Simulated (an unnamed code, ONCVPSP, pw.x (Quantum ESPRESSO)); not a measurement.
## manganese: does the ONCV potential hold in the solid?

- Element: manganese
- Generator: ONCVPSP 4.0.1.1 (patched build)
- Type: optimised norm-conserving Vanderbilt (ONCV)
- Functional: PBE
- Relativity: scalar-relativistic
- Frozen core: [Ne]
- Valence charge: 15
- Reference configuration: 3s2 3p6 3d4 (charge +3)
- Partial waves: 3s: rc 1.15 bohr, ncon 4, nbas 8, qcut 11.4 1/bohr, 2 projectors, debl 3.6 Ha; 3p: rc 1.25 bohr, ncon 4, nbas 8, qcut 8.5 1/bohr, 1 projector; 3d: rc 1.35 bohr, ncon 5, nbas 10, qcut 13.3 1/bohr, 2 projectors, debl 0.8 Ha
- Local potential: polynomial inside 0.85 bohr (lpopt 5, dvloc0 6 Ha)
- Core correction: Teter function, fcfact 2.25, rcfact 1.15

In the s channel the program set the typed energies aside and used -4.477, 0.250 Ha. In the d channel the program set the typed energies aside and used -1.514, 0.250 Ha.

Crystal test: fcc Mn in pw.x 7.5, no spin, 16³ k-points, Fermi–Dirac smearing 0.01 Ry, cutoffs 170/680 Ry. The reference is all-electron LAPW (unnamed code) with the same functional, mesh and smearing; V0 and B0 come from Birch–Murnaghan fits to the pressures at five volumes. Errors are pseudo minus all-electron; Δ is the rms difference of the E(V) curves that follow from these fits, minima aligned, over ±6 % about the mean V0. Mesh and smearing are coarse, so the numbers serve the comparison and aren't converged zero-temperature values; the lattice is a test structure that the element need not adopt. Spin polarisation and strong correlation are left out, which matters for this element.

```
V (Å³/atom)  P all-electron (GPa)  P pseudo (GPa)
     10.233                 15.96           15.29
     10.503                  7.46            6.85
     10.772                  0.05           -0.52
     11.041                 -6.42           -6.99
     11.311                -12.07          -12.61
```

All-electron: a0 = 3.506 Å (V0 = 10.77 Å³/atom), B0 = 276.5 GPa.

Pseudopotential: mean pressure error (GPa): -0.59; a0 (Å): 3.504; a0 error (%): -0.07; B0 error (%): +0.5; Δ (meV/atom): 1.4. Atomic configuration tests: 1 of 4 tests not solved or not reliable.

Task: At the middle volume, how do free energy and pressure move when the wave cutoff is lowered (ecutrho kept at four times it)?

Result:

```
cutoff (Ry)  shift of F (meV/atom)  shift of P (GPa)
         76                +7385.9           -369.14
        102                +1039.7            -93.55
        136                  +28.3             -4.95
```

The run at the middle volume (145 k-points, 12 iterations) took about 2.9 min on one core of a shared host (Neoverse-N1, 64 threads, 124 GiB, load 49).
